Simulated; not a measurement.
Elements on the sites of an ideal bcc lattice, at a guessed lattice constant:

```yaml
crystal:
  lattice:
    - [6.24880, 0.00000, 0.00000]
    - [0.00000, 6.24880, 0.00000]
    - [0.00000, 0.00000, 6.24880]
  atoms:
    - { symbol: Al, position: [0.00000, 0.00000, 0.00000] }
    - { symbol: Al, position: [0.50000, 0.00000, 0.00000] }
    - { symbol: Al, position: [0.00000, 0.50000, 0.00000] }
    - { symbol: Al, position: [0.00000, 0.00000, 0.50000] }
    - { symbol: Al, position: [0.50000, 0.50000, 0.00000] }
    - { symbol: Al, position: [0.50000, 0.00000, 0.50000] }
    - { symbol: Al, position: [0.50000, 0.50000, 0.50000] }
    - { symbol: Al, position: [0.75000, 0.75000, 0.25000] }
    - { symbol: Rh, position: [0.25000, 0.25000, 0.25000] }
    - { symbol: Rh, position: [0.75000, 0.25000, 0.25000] }
    - { symbol: Rh, position: [0.00000, 0.50000, 0.50000] }
    - { symbol: Rh, position: [0.25000, 0.75000, 0.25000] }
    - { symbol: Rh, position: [0.25000, 0.25000, 0.75000] }
    - { symbol: Rh, position: [0.75000, 0.25000, 0.75000] }
    - { symbol: Rh, position: [0.25000, 0.75000, 0.75000] }
    - { symbol: Rh, position: [0.75000, 0.75000, 0.75000] }
```

Cell and atoms were relaxed without symmetry on coarser meshes and computed once more. All numbers below come from DFT PBE, scalar-relativistic, plane waves, PAW.

Plane waves to 420 eV, a k mesh through Γ of 5×6×6 on the computed 16-atom cell and Gaussian smearing (0.10 eV); no spin polarisation.

The relaxation ran on 2×2×2 (shifted) k points with a smearing of 0.1 eV, from sites shaken by 0.02 Å.

Question: What does the relaxation give?

Answer: A volume of 13.90 Å³/atom and no gap on the mesh. It lies 0.84 eV/atom below the elements' standard states (static lattices, no corrections for gases). The atoms leave their sites by 0.21 Å (root mean square) and 0.55 Å at most, and the cell stretches by up to 0.0 % at fixed volume.

```yaml
crystal:
  lattice:
    - [6.05921, 0.00067, -0.00021]
    - [0.00067, 6.05926, 0.00094]
    - [-0.00021, 0.00094, 6.05909]
  atoms:
    - { symbol: Al, position: [0.02078, 0.00540, 0.99333] }
    - { symbol: Al, position: [0.48268, 0.01611, 0.98264] }
    - { symbol: Al, position: [0.00775, 0.49104, 0.01491] }
    - { symbol: Al, position: [0.00772, 0.98378, 0.50769] }
    - { symbol: Al, position: [0.49335, 0.47799, 0.99333] }
    - { symbol: Al, position: [0.49337, 0.00542, 0.52074] }
    - { symbol: Al, position: [0.51491, 0.49103, 0.50772] }
    - { symbol: Al, position: [0.72467, 0.77410, 0.22463] }
    - { symbol: Rh, position: [0.25528, 0.24347, 0.25501] }
    - { symbol: Rh, position: [0.75400, 0.20624, 0.25393] }
    - { symbol: Rh, position: [0.94793, 0.55072, 0.44795] }
    - { symbol: Rh, position: [0.29248, 0.74478, 0.25400] }
    - { symbol: Rh, position: [0.24438, 0.25440, 0.74432] }
    - { symbol: Rh, position: [0.75510, 0.24350, 0.75522] }
    - { symbol: Rh, position: [0.25532, 0.74374, 0.75530] }
    - { symbol: Rh, position: [0.75401, 0.74480, 0.79248] }
```

The final mesh leaves forces up to 0.43 eV/Å and stresses up to 0.6 GPa: the relaxation ran on a coarser mesh, so the cell's shape, its bonds and its energy belong partly to that mesh.

Cost: 2 runs of about 8 core-minutes in all (earlier runs that led there not counted), on Arm Neoverse V1 (shared hosts).